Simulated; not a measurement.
# CsCl: a single-point run

The task is a single-point run on CsCl. The structure is shown as the input types it. The cell is built on a prototype (zincblende) and needn't be the phase found in nature.

Program: an electronic-structure code. Level of theory: density functional or hybrid calculation with the settings of its input, plane waves (as first typed). These are calculated values, not measurements.

1 further run of the same task is left out (it didn't finish).

## 1. The structure to begin with

The structure is cubic, space group F-43m (No. 216). Conventional cell: a = 7.811 Å, b = 7.811 Å, c = 7.811 Å, α = 90.00°, β = 90.00°, γ = 90.00°. Around Cs (site symmetry -43m) lie 4 Cl at 3.38 Å. Around Cl (site symmetry -43m) lie 4 Cs at 3.38 Å.

As a file:

```
Cs Cl
1.0
     0.00000    3.90564    3.90564
     3.90564    0.00000    3.90564
     3.90564    3.90564    0.00000
Cs Cl
1 1
Direct
  0.00000 0.00000 0.00000
  0.25000 0.25000 0.25000
```

## 2. The run

Input file input.yaml:

```yaml
crystal:
  lattice:
    - [0.0, 3.9056403035, 3.9056403035]
    - [3.9056403035, 0.0, 3.9056403035]
    - [3.9056403035, 3.9056403035, 0.0]
  atoms:
    - { symbol: Cs, position: [0.0, 0.0, 0.0] }
    - { symbol: Cl, position: [0.25, 0.25, 0.25] }
kpoints:
  mp_grid: { grid: [4, 4, 4] }
hamiltonian:
  xc: hse06
scf:
  occupations: { method: fixed }
  n_extra_bands: 4
  mixing: { beta: 0.005 }
  max_iter: 81
output:
  forces: true
  stress: true
  eigenvalues: true
```

Command:

```console
$ dft run input.yaml --threads 4 --pin off --max-ram 3686MiB --backend cpu --events-out ev --progress --plain --runs-dir out
```

Q: Will this input give a usable result? If not, why, and what should change?

The run converged and reported no error, with warnings (stress exchange threshold loose, stress scf threshold loose). Its log warns: «output.stress: scf.convergence.dr2_threshold = 1e-7 eV (the SCF's general default) is looser than the 2e-10 eV advised for a printed stress (1e-10 eV for each atom of the ...»

The suspect setting: scf.mixing.beta is 0.005. The risk: mixing too weak. Here it converged all the same; such a setting changes the road, not the converged state.

The test: delete scf.mixing.beta (the default then holds).

Time and hardware: of two timed runs behind this (inputs of 2 atoms), the shorter needed 10 s of wall time and the longer 11 s, on 4 threads (processor not recorded). Of these: HSE06 single point, 10 s. The program was a development build.
